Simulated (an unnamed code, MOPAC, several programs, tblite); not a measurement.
Energy against volume for LaBi, NiAs type, at fixed shape and fractional coordinates, computed by several methods (PBE and r2SCAN, where shown, with plane waves in the unnamed code); the cell shown is that of r2SCAN. With free coordinates or axes held, a curve is too stiff, and on another method's shape its minimum isn't the method's own volume. Space group P6_3/mmc (No. 194), hexagonal; a = 4.655 Å, c = 8.140 Å in the conventional setting, 38.18 Å³ an atom. La is surrounded by 6 Bi at 3.37 Å; Bi is surrounded by 6 La at 3.37 Å. All values are calculated for a non-magnetic cell, which may be hypothetical. Energies count from each curve's lowest point; fits are third-order Birch-Murnaghan.

```cif
data_structure
_symmetry_space_group_name_H-M 'P6_3/mmc'
_symmetry_Int_Tables_number 194
_cell_length_a 4.6545
_cell_length_b 4.6545
_cell_length_c 8.1405
_cell_angle_alpha 90.000
_cell_angle_beta 90.000
_cell_angle_gamma 120.000
_cell_volume 152.73
loop_
_atom_site_label
_atom_site_type_symbol
_atom_site_symmetry_multiplicity
_atom_site_Wyckoff_symbol
_atom_site_fract_x
_atom_site_fract_y
_atom_site_fract_z
_atom_site_occupancy
La1 La 2 a 0.00000 0.00000 0.00000 1
Bi1 Bi 2 c 0.33333 0.66667 0.25000 1
```

GFN1-xTB (tblite), on the shape of the cell shown, as a cluster of 36 atoms at the zone centre:
```csv
V (Å³/atom),E (meV/atom)
33.602,275.69
35.893,162.84
38.184,84.07
40.475,30.85
42.766,0.00
```
The lowest point is an end point, so the minimum isn't bracketed.

Question: PBE, on the shape of its own relaxed cell, gives
```tsv
V (Å³/atom)	E (meV/atom)
36.008	21.49
37.158	5.01
38.307	0.00
39.456	4.75
40.605	17.82
```
What equilibrium volume and bulk modulus follow?

Answer: V₀ = 38.29 Å³ an atom and B₀ = 45 GPa.

Question: r2SCAN, on the shape of its own relaxed cell, gives
```
V (Å³/atom)  E (meV/atom)
     35.893         23.50
     37.038          5.55
     38.184          0.00
     39.329          5.02
     40.475         19.06
```
What equilibrium volume and bulk modulus follow?

Answer: V₀ = 38.18 Å³ an atom and B₀ = 49 GPa.

light PBE (260 eV, its own mesh), on the shape of the cell shown:
```
V (Å³/atom)  E (meV/atom)
     35.129         50.42
     36.656         31.17
     38.184          0.00
     39.711         21.17
     41.238         41.18
     42.766         80.73
```
The points scatter about a smooth fit, as a low cutoff and a light mesh can make them, so no fit is quoted.

Question: PM7 (MOPAC), on the shape of the cell shown, as a cluster of 36 atoms at the zone centre, gives
```tsv
V (Å³/atom)	E (meV/atom)
33.602	85.70
35.893	0.00
38.184	33.41
40.475	153.36
42.766	332.55
```
What equilibrium volume and bulk modulus follow?

Answer: V₀ = 36.27 Å³ an atom and B₀ = 124 GPa.

Wall time of the runs, where recorded: PBE single point in the unnamed code (11 runs, 4 atoms), 0.59 to 3.1 s each on 2 threads; r2SCAN single point in the unnamed code (5 runs, 4 atoms), 6.3 to 7 s each on 2 threads. They ran on Arm Neoverse V2. The times give a sense of scale, and aren't a controlled comparison. The hosts were shared, and the unnamed code was a development build.
